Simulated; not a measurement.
The calculation used an electronic-structure code, DFT PBE, scalar-relativistic, plane waves, PAW. The screen uses 420 eV, coarse Γ-centred meshes (up to 0.6 Å⁻¹ on the start cell), Gaussian smearing of 0.15 eV, tolerances of 0.08 eV/Å and 0.8 GPa and 16 steps at most, with the symmetry of each start kept. No spin polarisation. Energies are free energies per atom, good to about 0.1 eV/atom between metallic cells, end volumes are rough, and groups of ends are read at 0.1 Å.

Two unrelaxed guesses for GaBi2Sb3S:

A.

```cif
data_structure
_symmetry_space_group_name_H-M 'P4/mmm'
_symmetry_Int_Tables_number 123
_cell_length_a 4.9863
_cell_length_b 4.9863
_cell_length_c 8.4453
_cell_angle_alpha 90.000
_cell_angle_beta 90.000
_cell_angle_gamma 90.000
_cell_volume 209.98
loop_
_atom_site_label
_atom_site_type_symbol
_atom_site_symmetry_multiplicity
_atom_site_Wyckoff_symbol
_atom_site_fract_x
_atom_site_fract_y
_atom_site_fract_z
_atom_site_occupancy
Ga1 Ga 1 a 0.00000 0.00000 0.00000 1
Sb1 Sb 2 h 0.50000 0.50000 0.77033 1
Sb2 Sb 1 b 0.00000 0.00000 0.50000 1
Bi1 Bi 2 f 0.50000 0.00000 0.00000 1
S1 S 1 c 0.50000 0.50000 0.00000 1
```

B.

```cif
data_structure
_symmetry_space_group_name_H-M 'Amm2'
_symmetry_Int_Tables_number 38
_cell_length_a 4.1695
_cell_length_b 10.0974
_cell_length_c 10.0450
_cell_angle_alpha 90.000
_cell_angle_beta 90.000
_cell_angle_gamma 90.000
_cell_volume 422.91
loop_
_atom_site_label
_atom_site_type_symbol
_atom_site_symmetry_multiplicity
_atom_site_Wyckoff_symbol
_atom_site_fract_x
_atom_site_fract_y
_atom_site_fract_z
_atom_site_occupancy
Ga1 Ga 2 a 0.00000 0.00000 0.99795 1
Sb1 Sb 2 a 0.00000 0.00000 0.76921 1
Sb2 Sb 4 d 0.00000 0.72617 0.49822 1
Bi1 Bi 4 e 0.50000 0.24339 0.74985 1
S1 S 2 a 0.00000 0.00000 0.23670 1
```

Problem. Compare their energies before and after the relaxation.

Solution. As given, B is lower by 1.93 eV/atom. Relaxed, B is lower by 0.61 eV/atom, so the order holds. A goes from P4/mmm at 30.0 Å³/atom to P4/mmm at 34.6 Å³/atom and gains 1.77 eV/atom. B goes from Amm2 at 30.2 Å³/atom to Amm2 at 31.6 Å³/atom and gains 0.45 eV/atom. The closest pair in A goes from Sb–S at 1.94 Å to Sb–S at 2.68 Å. The closest pair in B goes from Ga–Sb at 2.28 Å to Ga–S at 2.29 Å. At the end: the shortest distance is 2.68 Å (Sb–S) in A and 2.29 Å (Ga–S) in B. A holds Sb–Sb pairs (shortest 2.72 Å); in B the shortest Sb–Sb distance is 3.25 Å, near bonding range too.

Spin–orbit coupling, which can matter for Bi and Sb, is left out.

Of two of the runs behind this (PBE cell relaxation; inputs of 7 atoms), the shorter took 53 s of wall time and the longer 2.3 min, on one thread of Arm Neoverse V1. Launch command: `dft run input.yaml --threads 1 --pin off --max-ram 2560MiB --backend cpu --events-out ev --progress --plain --runs-dir out`. The hosts were shared, so the times are rough. The program was a development build.
